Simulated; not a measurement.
## Energy, volume and coordination in Mg₂Si₃N

These are results of DFT PBE, scalar-relativistic, plane waves, PAW, not measurements. Settings: cutoff 420 eV, Γ-centred meshes spaced at most about 0.3 Å⁻¹, and about 0.25 Å⁻¹ or finer for metals (2π included), Gaussian smearing. Spin is collinear in cells that carry moments; the others ran without spin or lost their moments.

All energies are static (0 K, no zero-point motion). Rows are sorted by volume; energies count from the lowest form computed. Coordination counts Mg or Si atoms around N (for each partner element, those within 1.25 times its shortest distance or 1.15 times the sum of covalent radii, where it is the nearest in units of that sum or under 1.3; the shortest distance is added where it exceeds 1.18 times the sum of covalent radii). The table shows 6 of 10 forms computed.

```
row    form    source  atoms    coordination  V (Å³/atom)  gap on mesh (eV)           moments  ΔE (meV/atom)
  1   P-3m1  invented      6             N 6         15.3                 0              none              0
  2   P-6m2  invented      6  N 3 from 2.2 Å         16.4                 0              none            570
  3      Pm  invented      6             N 4         17.0                 0              none             27
  4    Cmmm  invented      6             N 2         18.5                 0              none            331
  5      P1  invented      6             N 4         18.8                 0              none             36
  6  P6/mmm  invented      6             N 2         25.1                 0  parallel, 0.9 μB              ?
```

The cell of row 6:

```xyz
6
Lattice="4.8787 0.0000 0.0000 -2.4393 4.2251 0.0000 0.0000 0.0000 7.3013" Properties=species:S:1:pos:R:3 pbc="T T T"
Mg    0.0000    0.0000    1.7030
Mg    0.0000    0.0000    5.5983
Si    2.4393    0.0000    0.0000
Si   -1.2197    2.1125    0.0000
Si    1.2197    2.1125    0.0000
N     0.0000    0.0000    3.6507
```

Question: Estimate the missing energy, and say where the row ranks.

Answer: 0.77 eV/atom, which puts it above row 2, the highest in the table. Counting Mg or Si atoms around N, row 6 has N 2 and the lowest form (row 1) has N 6. Row 6 and the lowest form (row 1) both hold Si–Si nets.

An observed structure of this formula, if there is one, may be missing.

The magnetic state reached may not be the lowest. Cells relaxed within their symmetry can be saddle points. Some structure types and database cells were kept out of the candidates from the start, so a known form may be missing.
